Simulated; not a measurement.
## Cu started in the widest void in α-quartz SiO2, 73 atoms, charge +1

All numbers come from an electronic-structure code (PAW, plane waves, no spin–orbit coupling) at the single k point (¼, ¼, ¼) without its symmetry partners. The atoms were relaxed with PBEsol in a fixed cell; other functionals are single points on those atoms unless said otherwise. The valence top and gap of the host come from its small cell on a dense mesh, with the band extrema sought between the mesh points, lined up by the mean potential, PBEsol gap 5.72 eV, HSE06 gap 7.67 eV. The charge correction uses an assumed dielectric constant of 4.5.

Cell: a = 9.902 Å, b = 9.902 Å, c = 10.886 Å, α = 90.00°, β = 90.00°, γ = 120.00°.

Nearest atoms after relaxation, from the placed atom (for vacancies from the middle of the vacant sites): O at 1.89 Å, O at 1.89 Å, O at 2.58 Å, O at 2.58 Å, O at 2.65 Å, O at 2.65 Å, Si at 2.79 Å, Si at 2.79 Å.

Chemical potentials μ are those of reference phases of the elements at zero temperature by the same functional (the usual solids, diamond for C, grey Sn, and the molecules H2, N2, O2, F2, Cl2, Br2 and S8).

```
functional  E(defect) − E(host) − Σ nμ + q·E_VBM (eV)  monopole (eV)  alignment (eV)  formation energy at E_F = VBM (eV)  moment (μB)            wall time, shared host
    PBEsol                                      -1.07           0.47            0.18                               -0.42  0 (no spin)  69 s on NVIDIA H100 (relaxation)
     HSE06                                      -2.60           0.47            0.18                               -1.95  0 (no spin)               49 s on NVIDIA H100
```

HSE06 one-electron levels near the gap (the ten most localised at most), from the host's valence top, not corrected for the charge's images:

| level (eV) | spin | filling | atoms sharing it | element of the atom with most weight |
| --- | --- | --- | --- | --- |
| -0.15 | both | 2.00 | 36.1 | spread |
| -0.05 | both | 2.00 | 32.8 | spread |
| 0.03 | both | 2.00 | 28.6 | spread |
| 0.04 | both | 2.00 | 20.9 | O |
| 0.07 | both | 2.00 | 27.6 | spread |
| 1.18 | both | 2.00 | 1.1 | Cu |
| 1.27 | both | 2.00 | 1.3 | Cu |
| 1.31 | both | 2.00 | 1.2 | Cu |
| 1.42 | both | 2.00 | 1.3 | Cu |
| 2.29 | both | 2.00 | 1.6 | Cu |

All elements are taken at their own reference at once; growth conditions shift these energies, within the limits that competing phases set.

The runs had no spin; a d shell or close levels can favour a state with a moment.

One k point and a cell of this size can leave errors of several tenths of an eV in such numbers.
